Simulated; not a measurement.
Below is a relaxed structure of ZrTi₃O₈. The cell was found from a structure generator's guess, not taken from experiment.

The calculation used an electronic-structure code, DFT PBE, scalar-relativistic, plane waves, PAW. Cutoff 420 eV, Γ-centred mesh, Gaussian smearing, no spin polarisation.

```xyz
12
Lattice="3.3812 -3.2941 0.0000 3.3812 3.2941 0.0000 -0.0359 0.0000 6.1342" Properties=species:S:1:pos:R:3 pbc="T T T"
Zr    6.7064    0.0000    3.0862
Ti    0.1499    0.0000    0.0223
Ti    3.2974    0.0000    4.4947
Ti    3.4851    0.0000    1.3615
O     2.0521    0.0000    0.0216
O     2.0499    0.0000    3.1500
O     3.3370   -1.9750    4.7154
O     3.3672   -1.9868    1.4646
O     4.6762    0.0000    0.0374
O     4.5886    0.0000    3.0702
O     3.3370    1.9750    4.7154
O     3.3672    1.9868    1.4646
```

Energies over the elements count from the elements' standard structures at the same level (O₂ as a molecule), with no fitted energy shifts.

Problem. Find its symmetry and describe it.

Solution. Cm (No. 8), with Zr and Ti ordered on rutile sites. Conventional cell: a = 6.762 Å, b = 6.588 Å, c = 6.134 Å, β = 90.3°. Zr has 6 O at 2.08–2.12 Å, 2 Ti at 3.07 Å, 4 O at 3.53 Å, 7 Ti at 3.58–3.72 Å and 4 O at 3.66–3.72 Å; around Ti on its first site lie 5 O at 1.90–1.96 Å, 1 O at 2.24 Å and 2 Zr at 3.07 Å; around Ti on its second site lie 4 O at 1.83–1.99 Å, 2 O at 2.10–2.15 Å, 2 Ti at 3.00–3.14 Å, 4 Zr at 3.58–3.69 Å, 3 Ti at 3.59–3.69 Å and 8 O at 3.60–3.69 Å; O on a site of symmetry m has 2 Ti at 1.90–1.96 Å and 1 Ti at 2.10 Å; 6 more sites not described.

Problem. How far does it lie from the elements in energy?

Solution. −3.090 eV/atom. It lies below the elements, which doesn't yet make it stable against other compounds or structures.

Problem. Is it a metal?

Solution. No, the gap on the 6×6×6 mesh is 2.22 eV.

The last run used a 6×6×6 mesh for its 12-atom cell and Gaussian smearing of 0.02 eV. Kohn–Sham gaps at this level usually fall short of measured ones. This cell was reached by moving the atoms of another relaxed cell at random and relaxing again, last within the group found; it had no such test of its own.

Wall-clock times with 12 atoms in the input, where recorded: PBE single point, 5.4 s; PBE cell relaxation, 1.8 min. They ran on 4 threads of Arm Neoverse V1. Launch command: `dft run input.yaml --threads 4 --pin off --max-ram 8192MiB --backend cpu --events-out ev --progress --plain --runs-dir out`. The times give a sense of scale, and aren't a controlled comparison. The hosts were shared with other jobs. The program was a development build.
